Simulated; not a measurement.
Relaxed sheet of SiSeS (a trial structure of the 1T type), cell area A = 9.864 Å²:

```
Si S Se
1.0
     3.37494    0.00000    0.00000
    -1.68747    2.92278    0.00000
     0.00000    0.00000   32.00000
Si S Se
1 1 1
Direct
  0.00000 0.00000 0.50160
  0.33333 0.66667 0.54233
  0.66667 0.33333 0.45607
```

The calculation used an electronic-structure code, DFT PBE+D3(BJ), scalar-relativistic, plane waves, PAW. Cutoff 420 eV; k points 9×9×1 on the computed 3-atom cell (Γ-centred); Gaussian smearing, width 0.02 eV; no spin polarisation. The sheet is isolated along c (Coulomb cut-off).

Under strain along x with y held, atoms relaxed, stress positive in compression; ΔE is the free energy at this smearing, of which the stress is the derivative:

```
strain (%)  σxx (N/m)  σyy (N/m)  ΔE (meV/cell) thickness (Å)
        -2      2.369      0.490          14.16          2.775
        +2     -1.968     -0.480          12.50          2.746
```

(1) Which in-plane elastic constants follow from the stresses?

(2) Do the energies agree?

(3) The unstrained thickness between the outer atoms is 2.760 Å. How does it respond?

Answers

(1) Central differences over Δε = 0.04 give C11 = 108.4 N/m from the stress along the strain and C12 = 24.2 N/m from the stress across it. The sheet is hexagonal, so C22 = C11: Poisson's ratio is C12/C11 = 0.22, Young's modulus (C11² − C12²)/C11 = 103 N/m and the shear modulus (C11 − C12)/2 = 42.1 N/m.

(2) The second difference [ΔE(−ε) + ΔE(+ε)]/(A·ε²) = (14.16 + 12.50) meV/(9.864 Å² × 0.0004) × 16.02 N/m per eV/Å² = 108.2 N/m should equal C11 = 108.4 N/m; they differ by 0.2 %, so the two routes agree. The stress in compression and in tension differ in size because of the third-order constants.

(3) d ln t/dε = (2.746 − 2.775)/(2.760 × 0.04) = -0.26: the sheet thins as it is stretched, as its bonds turn towards the plane.

Wall time of the runs with 3 atoms in the input, where recorded: PBE+D3(BJ) cell relaxation, 21 s; PBE+D3(BJ) relaxation (3 runs), 58 to 83 s each. They ran on one thread (processor not recorded). The times give a sense of scale, and aren't a controlled comparison. The program was a development build.
